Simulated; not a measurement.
# AlCrO$_{3}$ (R-3) at 3 levels of theory

One geometry, relaxed with PBE; plane waves with PAW potentials, scalar-relativistic. Collinear spin, ending at 0.0 μB a primitive cell. Gaps are the least over mesh and band path; pressure is positive in compression.

```xyz
10
Lattice="2.4355 1.4061 4.5212 -2.4355 1.4061 4.5212 0.0000 -2.8122 4.5212" Properties=species:S:1:pos:R:3 pbc="T T T"
Al    0.0000    0.0000    4.7581
Al    0.0000    0.0000    8.8055
Cr    0.0000    0.0000    2.0806
Cr    0.0000    0.0000   11.4830
O    -0.7151   -1.5007    7.9572
O    -0.9421    1.3697    7.9572
O     1.6572    0.1310    7.9572
O     0.7151    1.5007    5.6064
O     0.9421   -1.3697    5.6064
O    -1.6572   -0.1310    5.6064
```

```
level  cutoff (eV)  k mesh  gap (eV)  pressure (GPa)  largest moment (μB)
  PBE          420   6×6×6      2.31             0.0                 2.29
```

What comes out on the same cell with r2SCAN, LDA?

```tsv
level	cutoff (eV)	k mesh	gap (eV)	pressure (GPa)	largest moment (μB)
r2SCAN	500	6×6×6	3.31	-5.3	2.39
LDA	420	6×6×6	1.90	-14.5	2.23
```

The state reached may not be the lowest one.

The structure comes from a generated guess; another structure or a mixture of phases may lie lower.

Time and hardware: 4 of the runs behind this (inputs of 10 atoms) took 47 s to 2.1 min of wall time each, on 4 threads of Intel Xeon at 2.7 GHz. Of these: PBE cell relaxation, 47 s; LDA single point, 84 s; r2SCAN single point, 2.1 min. This isn't a like-for-like benchmark. The hosts were shared, so the times are rough. The program was a development build.
